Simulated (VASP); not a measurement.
Here is a VASP 6.6.1 calculation.

File INCAR:

```
SYSTEM = GaSb
PREC = Accurate
ENCUT = 600
EDIFF = 1E-6
ISMEAR = 0
SIGMA = 0.02
LREAL = .False.
LASPH = .True.
NELM = 80
ALGO = Normal
ISIF = 3
LWAVE = .False.
LCHARG = .False.
IBRION = 2
NSW = 60
EDIFFG = -0.01
LATTICE_CONSTRAINTS = .FALSE. .FALSE. .TRUE.
```

File KPOINTS:

```
regular mesh
0
Gamma
  7 5 7
  0 0 0
```

File POSCAR:

```
GaSb
1.0
    4.3290250800      0.0000000000      0.0000000000
    0.0000000000      6.1221659800      0.0000000000
    0.0000000000      0.0000000000      4.3524604716
Ga Sb
2 2
Direct
    0.0000000000      0.0000000000      0.0000000000
    0.5000000000      0.5000000000      0.5000000000
    0.0000000000      0.2500000000      0.5000000000
    0.5000000000      0.7500000000      0.0000000000
```

Potentials or basis: VASP PAW LDA potentials, release 64 (Ga_d, Sb).

The run is started by

```sh
$ cat potpaw_LDA.64/Ga_d/POTCAR potpaw_LDA.64/Sb/POTCAR > POTCAR
$ mpirun -np 1 vasp_std > vasp.out
```

Q: Estimate the relaxed volume.

A: 28.21 Å³/atom.

Q: What does it give for the relaxed cell?

A: a = 4.329 Å, b = 6.122 Å, c = 4.258 Å, α = 90.00°, β = 90.00°, γ = 90.00°.

Final structure:
```cif
data_structure
_symmetry_space_group_name_H-M 'P 1'
_symmetry_Int_Tables_number 1
_cell_length_a 4.3290
_cell_length_b 6.1222
_cell_length_c 4.2580
_cell_angle_alpha 90.000
_cell_angle_beta 90.000
_cell_angle_gamma 90.000
_cell_volume 112.85
loop_
_atom_site_label
_atom_site_type_symbol
_atom_site_fract_x
_atom_site_fract_y
_atom_site_fract_z
_atom_site_occupancy
Ga1 Ga 0.00000 0.99878 0.00000 1
Ga2 Ga 0.50000 0.49878 0.50000 1
Sb1 Sb 0.00000 0.25122 0.50000 1
Sb2 Sb 0.50000 0.75122 0.00000 1
```

Time and hardware: the LDA cell relaxation behind this (4 atoms in its input) took 2.1 min on one MPI rank of Intel Xeon 6975P-C (Granite Rapids). The host was shared, so the time is rough.
